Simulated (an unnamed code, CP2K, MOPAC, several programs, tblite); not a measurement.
**Many methods on one cell: RbGeBr3 (cubic perovskite)**

RbGeBr3, cubic perovskite, relaxed with r2SCAN in the unnamed code, was computed with several methods. The symmetry is Pm-3m (No. 221, cubic); a = 5.518 Å in the conventional setting, 33.60 Å³ an atom. Around Rb lie 12 Br at 3.90 Å; around Ge lie 6 Br at 2.76 Å; around Br lie 2 Ge at 2.76 Å and 4 Rb at 3.90 Å. Note: simulated data, non-magnetic, for a generated structure that need not be the stable one.

```cif
data_structure
_symmetry_space_group_name_H-M 'Pm-3m'
_symmetry_Int_Tables_number 221
_cell_length_a 5.5178
_cell_length_b 5.5178
_cell_length_c 5.5178
_cell_angle_alpha 90.000
_cell_angle_beta 90.000
_cell_angle_gamma 90.000
_cell_volume 167.99
loop_
_atom_site_label
_atom_site_type_symbol
_atom_site_symmetry_multiplicity
_atom_site_Wyckoff_symbol
_atom_site_fract_x
_atom_site_fract_y
_atom_site_fract_z
_atom_site_occupancy
Rb1 Rb 1 a 0.00000 0.00000 0.00000 1
Ge1 Ge 1 b 0.50000 0.50000 0.50000 1
Br1 Br 3 c 0.50000 0.50000 0.00000 1
```

Gaps and times are for a single point on this cell; volume and bulk modulus come from each method's own relaxation or energy curve at fixed shape. Times are rough, from shared hosts (INTEL XEON PLATINUM 8581C CPU @ 2.30GHz), and each method has its own mesh and cell size. GFN1-xTB (tblite): levels, charges or heat of formation failed a check of plausibility, so no values are given. A star marks a curve whose lowest point is an end point. PM6 (MOPAC), PM7 (MOPAC), GFN1-xTB (tblite), GFN2-xTB (tblite) treat a cluster of cells at its zone centre, which samples few k points: where these miss a band edge, the gap comes out too large for that reason alone. Gaps from k meshes are read at a limited set of points (mesh, symmetry points, PBE's band edges), so each method's own least gap may be somewhat smaller. xTB and the PM methods were fitted mostly to molecules, and can miss a solid's gap by electronvolts. Minimal bases can be far off for gaps. d marks a direct gap, i an indirect one (no mark: not told apart), a dash a value that wasn't computed or didn't pass its checks.

```json
{"method": "light PBE (260 eV and a coarse mesh)", "kind": "light plane-wave", "gap (eV)": "0.47 d", "own volume (Å³/atom)": "–", "bulk modulus (GPa)": "–", "atoms computed": "5", "processor time": "0.8 s"}
{"method": "PM7 (MOPAC)", "kind": "semi-empirical", "gap (eV)": "6.42", "own volume (Å³/atom)": "–", "bulk modulus (GPa)": "–", "atoms computed": "40", "processor time": "–"}
{"method": "GFN2-xTB (tblite)", "kind": "tight binding", "gap (eV)": "1.70", "own volume (Å³/atom)": "–", "bulk modulus (GPa)": "–", "atoms computed": "40", "processor time": "–"}
{"method": "GFN1-xTB (tblite)", "kind": "tight binding", "gap (eV)": "–", "own volume (Å³/atom)": "–", "bulk modulus (GPa)": "–", "atoms computed": "40", "processor time": "–"}
{"method": "PM6 (MOPAC)", "kind": "semi-empirical", "gap (eV)": "4.73", "own volume (Å³/atom)": "–", "bulk modulus (GPa)": "–", "atoms computed": "40", "processor time": "–"}
{"method": "PBE", "kind": "semilocal", "gap (eV)": "0.53 d", "own volume (Å³/atom)": "34.52", "bulk modulus (GPa)": "23", "atoms computed": "5", "processor time": "3.5 s"}
{"method": "PBE/SZV (CP2K)", "kind": "small basis", "gap (eV)": "0.82 d", "own volume (Å³/atom)": "37.38*", "bulk modulus (GPa)": "25*", "atoms computed": "5", "processor time": "–"}
{"method": "r2SCAN", "kind": "semilocal", "gap (eV)": "0.65 d", "own volume (Å³/atom)": "33.60", "bulk modulus (GPa)": "26", "atoms computed": "5", "processor time": "8.2 s"}
{"method": "PBE/DZVP (CP2K)", "kind": "small basis", "gap (eV)": "0.65 d", "own volume (Å³/atom)": "34.93", "bulk modulus (GPa)": "22", "atoms computed": "5", "processor time": "–"}
```

Against r2SCAN (0.65 eV) and with closed or daggered gaps left aside, the nearest gap at the points sampled is that of PBE/DZVP (CP2K) (0.00 eV) and the farthest that of PM7 (MOPAC) (+5.77 eV). r2SCAN is only a yardstick of convenience: semilocal gaps usually lie below measured ones, which GLLB-SC and hybrids aim to mend.

Volumes against r2SCAN's: PBE +2.7 %, PBE/DZVP (CP2K) +4.0 %.

Runs without a result: GLLB-SC (GPAW) (single point).

The runs are scalar-relativistic, without spin-orbit coupling.

Wall-clock times, where recorded: PBE single point in the unnamed code (2 runs, 5 atoms), 0.48 to 1.9 s each on 2 threads; r2SCAN single point in the unnamed code (5 atoms), 4.3 s on 2 threads. They ran on Intel Xeon Platinum 8581C (Emerald Rapids). The machines were shared, so the times are rough. The unnamed code was a development build.
